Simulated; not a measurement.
Notes on a calculation: TaP₂ (CdI2-type structure)

Level of theory: DFT, PBE, scalar-relativistic, no spin polarisation; plane waves to 420 eV with PAW datasets, 12×12×8 k-mesh, Gaussian smearing of 0.05 eV; PAW files: the program's generated set soft_2.

The structure was built from a prototype; whether the compound forms in it isn't claimed.

The first cell:

```
CELL_PARAMETERS angstrom
3.18362 0.00000 0.00000
-1.59181 2.75709 0.00000
0.00000 0.00000 5.13584
ATOMIC_POSITIONS crystal
Ta 0.00000 0.00000 0.00000
P 0.33333 0.66667 0.25200
P 0.66667 0.33333 0.74800
```

The steps in volume:

| run | level | k-mesh | kind | V (Å³/atom) | P (GPa) | E − E(final) (meV/atom) | gap on the mesh (eV) |
| --- | --- | --- | --- | --- | --- | --- | --- |
| 1 | PBE | 12×12×8 | cell and atoms relaxed | 15.87 | 0.0 | 0.0 | metal |

The cell is relaxed to zero pressure at this level.

The final structure (symmetry read at 0.01 Å). It takes space group P-3m1 (No. 164, trigonal). The conventional cell has a = 3.181 Å, b = 3.181 Å, c = 5.432 Å, α = 90.00°, β = 90.00°, γ = 120.00°. Around Ta (site symmetry -3m) lie 6 P at 2.54 Å. Around P (site symmetry 3m) lie 3 Ta at 2.54 Å and 3 P at 2.66 Å. (Shells end 15 % past the nearest neighbour.)

- At the final geometry the gap, band path included, is zero (metallic).
- Against the elements' standard states, run alike and uncorrected, the formation energy is -0.31 eV/atom.
- The runs in the table took roughly 1 core-minutes.

**Why it comes out so.**

With 23 valence electrons in the calculation's cell and no magnetic order, the bands, two electrons each, can't all be full or empty: band theory demands a metal. (Only strong correlation, outside this picture, could make a Mott insulator of it.)

These numbers lack spin–orbit coupling. Spin polarisation wasn't tried.

Hardware used for the timed runs behind this: 2 threads of Arm Neoverse V1. The hosts were shared with other jobs. The program was a development build.
